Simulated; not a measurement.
These are results of an electronic-structure code, DFT PBE, scalar-relativistic, plane waves, PAW, and for the lanthanide a 4f-in-core norm-conserving potential, not measurements. All cells share a 690 eV cutoff and Γ-centred k meshes spaced at most about 0.3 Å⁻¹ (about 0.25 or finer for metals, 2π included). No spin polarisation.

Temperature and zero-point effects are left out.

Two relaxed structures of Sm₄P:

A.

Space group I4/mmm (No. 139). a = 9.140 Å, b = 9.140 Å, c = 3.612 Å, α = 90.00°, β = 90.00°, γ = 90.00°
```json
{"atom": "Sm", "site": "8j", "symmetry": "m2m.", "x": "0.7548", "y": "0.5000", "z": "0.0000"}
{"atom": "P", "site": "2a", "symmetry": "4/mmm", "x": "0.0000", "y": "0.0000", "z": "0.0000"}
```

B.

Space group I4/mmm (No. 139). a = 9.840 Å, b = 9.840 Å, c = 3.660 Å, α = 90.00°, β = 90.00°, γ = 90.00°
| atom | site | symmetry | x | y | z |
| --- | --- | --- | --- | --- | --- |
| Sm | 8j | m2m. | 0.7737 | 0.5000 | 0.0000 |
| P | 2b | 4/mmm | 0.0000 | 0.0000 | 0.5000 |

Task: Which would you expect to be lower, and how large is the difference?

Result: A is lower, by 0.35 eV/atom. A has space group I4/mmm (No. 139), 30.2 Å³/atom and no gap on its mesh; B has space group I4/mmm (No. 139), 35.4 Å³/atom and no gap. Counting Sm atoms around P (those within 1.25 times the shortest such distance or 1.15 times the sum of covalent radii, 1.27 where that leaves under three), A has P 8 and B has P 4. The denser one is the lower, and pressure would at first widen the difference. In A, Sm has 2 P at 2.95 Å, 2 Sm at 3.29 Å and 6 Sm at 3.61–3.65 Å; P is surrounded by 8 Sm at 2.95 Å and 2 P at 3.61 Å. In B, around Sm lie 1 P at 2.69 Å and 8 Sm at 3.64–3.81 Å; P has 4 Sm at 2.69 Å. Both come from invented guesses. The lowest form computed isn't among them: it has space group I4/m (No. 87), 29.5 Å³/atom and lies 62 meV/atom below the best shown.

Cells relaxed within their symmetry can be saddle points. Some candidate types were left out of the draw beforehand, so a known form may be missing.

The lanthanide is trivalent by construction, without f bands, f moments or other valences.
